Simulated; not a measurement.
Level of theory: DFT PBE, scalar-relativistic, plane waves, PAW. Cutoff 420 eV, Γ-centred meshes of about 0.25 Å⁻¹ or finer for metals and 0.3 Å⁻¹ for insulators (2π included), Gaussian smearing. No spin polarisation.

All energies are static (0 K, no zero-point motion).

Compare these two cells of ZrTi2B3, each relaxed at this level.

1.

```cif
data_structure
_symmetry_space_group_name_H-M 'Cmmm'
_symmetry_Int_Tables_number 65
_cell_length_a 3.0512
_cell_length_b 12.8364
_cell_length_c 3.6739
_cell_angle_alpha 90.000
_cell_angle_beta 90.000
_cell_angle_gamma 90.000
_cell_volume 143.89
loop_
_atom_site_label
_atom_site_type_symbol
_atom_site_symmetry_multiplicity
_atom_site_Wyckoff_symbol
_atom_site_fract_x
_atom_site_fract_y
_atom_site_fract_z
_atom_site_occupancy
Zr1 Zr 2 a 0.00000 0.00000 0.00000 1
Ti1 Ti 4 j 0.00000 0.83773 0.50000 1
B1 B 2 c 0.50000 0.00000 0.50000 1
B2 B 4 i 0.00000 0.71818 0.00000 1
```

2.

```cif
data_structure
_symmetry_space_group_name_H-M 'P6/mmm'
_symmetry_Int_Tables_number 191
_cell_length_a 4.9410
_cell_length_b 4.9410
_cell_length_c 3.5453
_cell_angle_alpha 90.000
_cell_angle_beta 90.000
_cell_angle_gamma 120.000
_cell_volume 74.96
loop_
_atom_site_label
_atom_site_type_symbol
_atom_site_symmetry_multiplicity
_atom_site_Wyckoff_symbol
_atom_site_fract_x
_atom_site_fract_y
_atom_site_fract_z
_atom_site_occupancy
Zr1 Zr 1 b 0.00000 0.00000 0.50000 1
Ti1 Ti 2 c 0.66667 0.33333 0.00000 1
B1 B 3 g 0.50000 0.50000 0.50000 1
```

Question: Which is lower in energy, and by how much?

Answer: Cell 2 is lower, by 70 meV/atom. Cell 1 has space group Cmmm (No. 65), 12.0 Å³/atom and no gap on its mesh; cell 2 has space group P6/mmm (No. 191), 12.5 Å³/atom and no gap. Counting B atoms around Ti and Zr (those within 1.25 times the shortest such distance or 1.15 times the sum of covalent radii, 1.27 where that leaves under three), cell 1 has Zr 4, Ti 8 and cell 2 has Zr 6, Ti 6. Cell 1 holds B–B chains (shortest 1.73 Å); in cell 2 the shortest B–B distance is 2.47 Å. The lower one is the more open, so pressure narrows the difference. Both come from trial cells of a structure search, whose lowest cell (Amm2, 12.5 Å³/atom) lies 84 meV/atom below the lower of the two.

Trial moments fell under 0.15 μB along the way in Cmmm and P6/mmm; another start might hold them. With atoms moved at random, cell 2 (by 84 meV/atom) fell into a lower structure. Cell 1 had no clear such test and can be a saddle point. Some candidate types were left out of the draw beforehand, so a known form may be missing.

Wall time of the runs, where recorded: PBE single point (2 runs, 6 atoms), 6.8 to 12 s each on one thread; PBE cell relaxation (3 runs, 6 atoms), 14 to 45 s each on one thread; PBE phonon run, 2 min on 3 threads. They ran on AMD EPYC 9R45 (Zen 5). Launch command of the longest: `dft run input.yaml --threads 3 --pin off --max-ram 7680MiB --backend cpu --events-out ev --progress --plain --runs-dir out`. Each time covers all that its run computed. The hosts were shared, so the times are rough. The program was a development build.
